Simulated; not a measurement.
# From the elastic tensor of TiSb$_{2}$ to moduli and sound speeds

These are results of DFT PBE, scalar-relativistic, plane waves, PAW, not measurements. Plane waves to 420 eV; Γ-centred k mesh 14×14×14; Gaussian smearing of 0.10 eV. No spin polarisation.

Space group I4/mmm (No. 139), tetragonal, a = 3.688 Å, c = 9.566 Å. Around Ti lie 8 Sb at 3.00 Å, 2 Sb at 3.31 Å and 4 Ti at 3.69 Å; Sb has 1 Sb at 2.95 Å, 4 Ti at 3.00 Å, 4 Sb at 3.19 Å, 1 Ti at 3.31 Å and 4 Sb at 3.69 Å.

The structure comes from a generated guess, relaxed at this level; another structure or a mixture of phases may lie lower. In a metal, frequencies and elastic constants depend on the k mesh and the smearing, soft modes and shear constants most. Spin–orbit coupling is left out, which matters for heavy elements.

Relaxed-ion constants (GPa, on the Cartesian axes of the calculation):
```
128.9  62.4  60.9   0.0   0.0   0.0
 62.4 128.9  60.9   0.0   0.0   0.0
 60.8  60.8 105.8   0.0   0.0   0.0
  0.0   0.0   0.0  45.4   0.0   0.0
  0.0   0.0   0.0   0.0  45.4   0.0
  0.0   0.0   0.0   0.0   0.0  68.0
```

Density 7.439 g/cm³; 3 atoms in 65.04 Å³.

With S = C⁻¹: B_V = (C11+C22+C33+2(C12+C13+C23))/9, G_V = (C11+C22+C33−C12−C13−C23+3(C44+C55+C66))/15, 1/B_R = S11+S22+S33+2(S12+S13+S23), 15/G_R = 4(S11+S22+S33−S12−S13−S23)+3(S44+S55+S66); Hill is their mean. Then v_l = √((B+4G/3)/ρ), v_t = √(G/ρ), v_m = [(2/v_t³+1/v_l³)/3]^(−1/3) and Θ = (ħ/k_B)·v_m·(6π²n/V)^(1/3) for n atoms in the volume V; E = 9BG/(3B+G), ν = (3B−2G)/(2(3B+G)) and A^U = 5G_V/G_R + B_V/B_R − 6.

| Property | Result |
| --- | --- |
| Bulk modulus, Voigt / Reuss / Hill | 81.3 / 80.5 / 80.9 GPa |
| Shear modulus, Voigt / Reuss / Hill | 43.7 / 39.4 / 41.6 GPa |
| Young's modulus | 106 GPa |
| Poisson ratio | 0.281 |
| Pugh ratio B/G | 1.95 (over 1.75, the rule of thumb for ductile) |
| Universal anisotropy index | 0.56 |
| Longitudinal and transverse sound speeds | 4281 and 2364 m/s |
| Debye temperature from the mean sound speed | 281 K |

Timing: the PBE elastic-constant run behind this (3 atoms in its input) took 24 min of wall time on one thread of Arm Neoverse V2, with a peak memory of 1.2 GiB. Command: `dft run input.yaml --threads 1 --pin off --max-ram 2560MiB --backend cpu --events-out ev --progress --plain --runs-dir out`. The host was shared, so the time is rough. The program was a development build.
